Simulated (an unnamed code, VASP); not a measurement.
## One calculation of CdTe, two programs

```
Cd Te
1.0
     3.03800    0.00000    0.00000
     0.00000    3.03800    0.00000
     0.00000    0.00000   31.57000
Cd Te
1 1
Direct
  0.00000 0.00000 0.23838
  0.50000 0.50000 0.33178
```

Alike in both runs: functional PBE; dispersion D3(BJ); k mesh 18 × 18 × 1; occupations gaussian, width 0.1 eV; no spin polarisation.

The unnamed code relaxed the structure, and its values are those at the end. VASP's run is a single point on that final structure, the one shown.

```csv
,VASP,unnamed code
version,VASP 6.6.1,unnamed code
potentials or method,"VASP PAW PBE potentials, release 64 (Cd, Te)","scalar-relativistic, plane waves, PAW"
plane-wave cutoff (eV),520,420
valence electrons in the cell,18,36
```

VASP gave:

```
gap on the k mesh at the Fermi level (eV) : none
rms of the force components (eV/Å)        : 0.004
```

Problem. What did the unnamed code give for the same quantities?

Solution. gap on the k mesh at the Fermi level (eV): none; rms of the force components (eV/Å): 0.001.

A gap of «none» marks a metal or a gap that the smearing closes. The two sets of potentials don't hold the same shells in valence.

The runs have no spin-orbit coupling, so splittings on Te are missing.

Run times:

- unnamed code: 207 s of wall time on 1 thread of an Intel Xeon Platinum 8488C (Sapphire Rapids), started by `dft run input.yaml --threads 1 --pin off --max-ram 2048MiB --backend cpu --events-out ev --progress --plain --runs-dir out`.

Each time is that of a single run on a host shared with other jobs, which can slow it. The unnamed code's time covers its whole relaxation, of 4 steps. The unnamed code was a development build. These times show the scale of the cost.
